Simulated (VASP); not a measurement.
## SnGe (strained zincblende): a PBE single-point calculation in VASP

INCAR

```
ISMEAR = -1
NSW = 0
NELM = 120
NBANDS = 21
PREC = Accurate
ENCUT = 520
LASPH = .TRUE.
LWAVE = .FALSE.
SIGMA = 0.02
ISIF = 2
LREAL = .FALSE.
IBRION = -1
EDIFF = 1E-7
LCHARG = .TRUE.
GGA = PE
LELF = .TRUE.
```

KPOINTS

```
KPOINTS created by Atomic Simulation Environment
0
Gamma
8 8 8
0 0 0
```

KPOINTS_OPT

```
special points
6
Reciprocal
0.0000000000 0.0000000000 0.0000000000 1
-0.5000000000 -0.5000000000 0.0000000000 1
-0.3750000000 -0.3750000000 0.2500000000 1
-0.3750000000 0.0000000000 0.3750000000 1
0.0000000000 0.0000000000 0.5000000000 1
-0.5000000000 -0.2500000000 0.2500000000 1
```

POSCAR

```
Sn Ge
 1.0000000000000000
     0.0000000000000000    2.9773002301000000    3.0655891990000002
     2.9773002301000000    0.0000000000000000    3.0655891990000002
     2.9773002301000000    2.9773002301000000    0.0000000000000000
 Sn  Ge
   1   1
Cartesian
  0.0000000000000000  0.0000000000000000  0.0000000000000000
  1.4886501150500000  1.4886501150500000  1.5327945994999999
```

VASP ran with the recommended PBE PAW datasets (28 valence electrons in the cell).

Command

```
mpirun -np 1 vasp_std
```

OSZICAR

```
N       E                     dE             d eps       ncg     rms          rms(c)
DAV:   1     0.215437749603E+03    0.21544E+03   -0.14383E+04  2715   0.287E+03
DAV:   2     0.243484350751E+02   -0.19109E+03   -0.18572E+03  2508   0.598E+02
DAV:   3    -0.702528767192E+01   -0.31374E+02   -0.31206E+02  2868   0.157E+02
DAV:   4    -0.829899513438E+01   -0.12737E+01   -0.12731E+01  2853   0.353E+01
DAV:   5    -0.833352392555E+01   -0.34529E-01   -0.34528E-01  3297   0.601E+00    0.350E+00
DAV:   6    -0.823188222706E+01    0.10164E+00   -0.10553E-01  3496   0.373E+00    0.203E+00
DAV:   7    -0.819980543143E+01    0.32077E-01   -0.83828E-02  2864   0.253E+00    0.338E-01
DAV:   8    -0.820096585815E+01   -0.11604E-02   -0.11420E-02  2996   0.160E+00    0.953E-02
DAV:   9    -0.820153437654E+01   -0.56852E-03   -0.11801E-03  2828   0.338E-01    0.451E-02
DAV:  10    -0.820163324610E+01   -0.98870E-04   -0.16171E-04  2859   0.157E-01    0.107E-02
DAV:  11    -0.820164106920E+01   -0.78231E-05   -0.28845E-05  2907   0.962E-02    0.429E-03
DAV:  12    -0.820164234162E+01   -0.12724E-05   -0.30036E-06  3113   0.160E-02    0.158E-03
DAV:  13    -0.820164274959E+01   -0.40797E-06   -0.57205E-07  2445   0.773E-03    0.484E-04
DAV:  14    -0.820164271638E+01    0.33207E-07   -0.34039E-08  1754   0.273E-03
   1 F= -.82016427E+01 E0= -.82015355E+01  d E =-.214435E-03
       N       E                     dE             ncg
DAV:   1     0.160202477106E+04   -0.51553E+04      277
DAV:   2     0.456236896959E+03   -0.11458E+04      252
DAV:   3     0.265298464968E+03   -0.19094E+03      287
DAV:   4     0.257454205365E+03   -0.78443E+01      292
DAV:   5     0.257220578524E+03   -0.23363E+00      358
DAV:   6     0.257214776757E+03   -0.58018E-02      310
DAV:   7     0.257214402592E+03   -0.37417E-03      390
DAV:   8     0.257214400186E+03   -0.24059E-05      310
DAV:   9     0.257214400150E+03   -0.35311E-07      209
```

From OUTCAR

```
k-points           NKPTS =     59   k-points in BZ     NKDIM =     59   number of bands    NBANDS=     21

   NELECT =      28.0000    total number of electrons

   dimension x,y,z NGX =    32 NGY =   32 NGZ =   32
   dimension x,y,z NGXF=    64 NGYF=   64 NGZF=   64

  energy-cutoff  :      520.00
  volume of cell :       54.35
      direct lattice vectors                 reciprocal lattice vectors
     0.000000000  2.977300230  3.065589199    -0.167937380  0.167937380  0.163100783
     2.977300230  0.000000000  3.065589199     0.167937380 -0.167937380  0.163100783
     2.977300230  2.977300230  0.000000000     0.167937380  0.167937380 -0.163100783

 k-points in reciprocal lattice and weights: KPOINTS created by Atomic Simulation Env
   0.00000000  0.00000000  0.00000000       0.002
   0.12500000  0.00000000  0.00000000       0.016
   0.25000000  0.00000000  0.00000000       0.016
   0.37500000  0.00000000  0.00000000       0.016
   0.50000000  0.00000000  0.00000000       0.008
   0.12500000  0.12500000  0.00000000       0.004
   0.25000000  0.12500000  0.00000000       0.016
   0.37500000  0.12500000  0.00000000       0.016
   ...

 E-fermi :   5.9130

 k-point     1 :       0.0000    0.0000    0.0000
  band No.  band energies     occupation
      1     -18.7911      2.00000
      2     -18.7911      2.00000
      3     -18.7900      2.00000
      4     -18.7692      2.00000
      5     -18.7690      2.00000
      6     -15.7997      2.00000
      7     -15.7918      2.00000
      8     -15.7918      2.00000
      9     -15.7463      2.00000
     10     -15.7404      2.00000
     11      -6.0318      2.00000
     12       5.5209      2.00000
     13       5.7295      1.99979
     14       5.9442      0.34767
     15       5.9442      0.34762
     16       8.2311      0.00000
     17       8.2311      0.00000
     18       8.3544      0.00000
     19      11.7261      0.00000
     20      14.3401      0.00000
     21      14.8704      0.00000

 k-point     2 :       0.1250    0.0000    0.0000
  band No.  band energies     occupation
      1     -18.7914      2.00000
      2     -18.7911      2.00000
      3     -18.7901      2.00000
      4     -18.7686      2.00000
      5     -18.7685      2.00000
      6     -15.7985      2.00000
      7     -15.7916      2.00000
      8     -15.7894      2.00000
      9     -15.7467      2.00000
     10     -15.7407      2.00000
     11      -5.8584      2.00000
     12       3.5886      2.00000
     13       5.4823      2.00000
     14       5.6387      2.00000
     15       6.6390      0.00000
     16       8.6474      0.00000
     17       8.6784      0.00000
     18       9.0530      0.00000
     19      12.5847      0.00000
     20      13.4758      0.00000
     21      13.8537      0.00000

 k-point     3 :       0.2500    0.0000    0.0000
  band No.  band energies     occupation
      1     -18.7921      2.00000
      2     -18.7911      2.00000
      3     -18.7901      2.00000
      4     -18.7674      2.00000
      5     -18.7672      2.00000
      6     -15.7990      2.00000
      7     -15.7884      2.00000
      8     -15.7842      2.00000
      9     -15.7471      2.00000
     10     -15.7407      2.00000
     11      -5.3565      2.00000
     12       1.4538      2.00000
     13       4.9465      2.00000
     14       5.1400      2.00000
     15       6.3610      0.00000
     16       9.2311      0.00000
     17       9.2688      0.00000
     18      10.8302      0.00000
     19      12.9572      0.00000
     20      13.4363      0.00000
     21      13.5053      0.00000

 k-point     4 :       0.3750    0.0000    0.0000
  band No.  band energies     occupation
      1     -18.7925      2.00000
      2     -18.7912      2.00000
      3     -18.7899      2.00000
      4     -18.7665      2.00000
      5     -18.7661      2.00000
      6     -15.8014      2.00000
      7     -15.7843      2.00000
      8     -15.7800      2.00000
      9     -15.7464      2.00000
     10     -15.7399      2.00000
     11      -4.6277      2.00000
     12      -0.3202      2.00000
     13       4.5582      2.00000
     14       4.7864      2.00000
     15       6.0562      0.00156
     16       9.3376      0.00000
     17       9.4658      0.00000
     18      12.1079      0.00000
     19      13.3257      0.00000
     20      14.3989      0.00000
     21      14.5355      0.00000

 k-point     5 :       0.5000    0.0000    0.0000
  band No.  band energies     occupation
      1     -18.7926      2.00000
      2     -18.7912      2.00000
      3     -18.7899      2.00000
      4     -18.7662      2.00000
      5     -18.7657      2.00000
      6     -15.8025      2.00000
      7     -15.7828      2.00000
      8     -15.7787      2.00000
      9     -15.7458      2.00000
     10     -15.7392      2.00000
     11      -4.1534      2.00000
     12      -1.1515      2.00000
     13       4.4214      2.00000
     14       4.6632      2.00000
     15       5.9460      0.32312
     16       9.3034      0.00000
     17       9.4545      0.00000
     18      12.0380      0.00000
     19      14.9807      0.00000
     20      15.6777      0.00000
     21      15.9003      0.00000

 k-point     6 :       0.1250    0.1250    0.0000
  band No.  band energies     occupation
      1     -18.7914      2.00000
      2     -18.7914      2.00000
      3     -18.7905      2.00000
      4     -18.7687      2.00000
      5     -18.7680      2.00000
      6     -15.8039      2.00000
      7     -15.7868      2.00000
      8     -15.7868      2.00000
      9     -15.7462      2.00000
     10     -15.7415      2.00000
     11      -5.8068      2.00000
     12       3.4534      2.00000
     13       5.1382      2.00000
     14       5.1382      2.00000
     15       7.5988      0.00000
     16       7.8092      0.00000
     17       9.3288      0.00000
     18       9.3288      0.00000
     19      12.2772      0.00000
     20      12.8328      0.00000
     21      15.0955      0.00000

 k-point     7 :       0.2500    0.1250    0.0000
  band No.  band energies     occupation
      1     -18.7921      2.00000
      2     -18.7918      2.00000
      3     -18.7901      2.00000
      4     -18.7678      2.00000
      5     -18.7669      2.00000
      6     -15.8063      2.00000
      7     -15.7826      2.00000
      8     -15.7812      2.00000
      9     -15.7463      2.00000
     10     -15.7426      2.00000
     11      -5.4167      2.00000
     12       1.8930      2.00000
     13       4.4545      2.00000
     14       4.6234      2.00000
     15       7.6307      0.00000
     16       8.2493      0.00000
     17      10.1145      0.00000
     18      10.2119      0.00000
     19      12.2934      0.00000
     20      14.0172      0.00000
     21      14.6316      0.00000

 k-point     8 :       0.3750    0.1250    0.0000
  band No.  band energies     occupation
      1     -18.7930      2.00000
      2     -18.7923      2.00000
      3     -18.7891      2.00000
      4     -18.7667      2.00000
      5     -18.7659      2.00000
      6     -15.8064      2.00000
      7     -15.7801      2.00000
      8     -15.7767      2.00000
      9     -15.7459      2.00000
     10     -15.7424      2.00000
     11      -4.7451      2.00000
     12       0.1579      2.00000
     13       3.7561      2.00000
     14       4.3378      2.00000
     15       7.3372      0.00000
     16       8.8729      0.00000
     17      10.3367      0.00000
     18      11.0142      0.00000
     19      13.5320      0.00000
     20      14.3267      0.00000
     21      15.1295      0.00000

 k-point     9 :       0.5000    0.1250    0.0000
  band No.  band energies     occupation
      1     -18.7934      2.00000
      2     -18.7927      2.00000
      3     -18.7883      2.00000
      4     -18.7658      2.00000
      5     -18.7656      2.00000
      6     -15.8057      2.00000
      7     -15.7795      2.00000
      8     -15.7755      2.00000
      9     -15.7458      2.00000
     10     -15.7409      2.00000
     11      -4.0765      2.00000
     12      -1.0394      2.00000
     13       3.3033      2.00000
     14       4.3422      2.00000
     15       7.1428      0.00000
     16       9.0540      0.00000
     17      10.0981      0.00000
     18      12.3695      0.00000
     19      13.8839      0.00000
     20      15.4163      0.00000
     21      15.7631      0.00000

 ...

  Total        2.0851030      2.0851030      1.6269662      0.0000000      0.0000000      0.0000000
  in kB       61.4679709     61.4679709     47.9622893      0.0000000      0.0000000      0.0000000
  external PRESSURE =      56.9660771 kB  Pullay stress =       0.0000000 kB

 POSITION                                       TOTAL-FORCE (eV/Angst)
 -----------------------------------------------------------------------------------
      0.00000      0.00000      0.00000         0.000000      0.000000     -0.000000
      1.48865      1.48865      1.53279        -0.000000     -0.000000      0.000000
 -----------------------------------------------------------------------------------
    total drift:                               -0.000000     -0.000000     -0.000001

  FREE ENERGIE OF THE ION-ELECTRON SYSTEM (eV)
  ---------------------------------------------------
  free  energy   TOTEN  =        -8.2016427164 eV

  energy  without entropy=       -8.2014282814  energy(sigma->0) =       -8.20153550
```

| Item | Value |
| --- | --- |
| gap between bands v and c | 0.00 eV |
| least direct gap | 0.00 eV |
| pressure | 5.7 GPa |

Band v is the last that the valence electrons fill when counted band by band, and c is the next.

The run took about 97 s on one core of a shared host (Intel Xeon Platinum 8488C) and held 0.23 GiB at most.
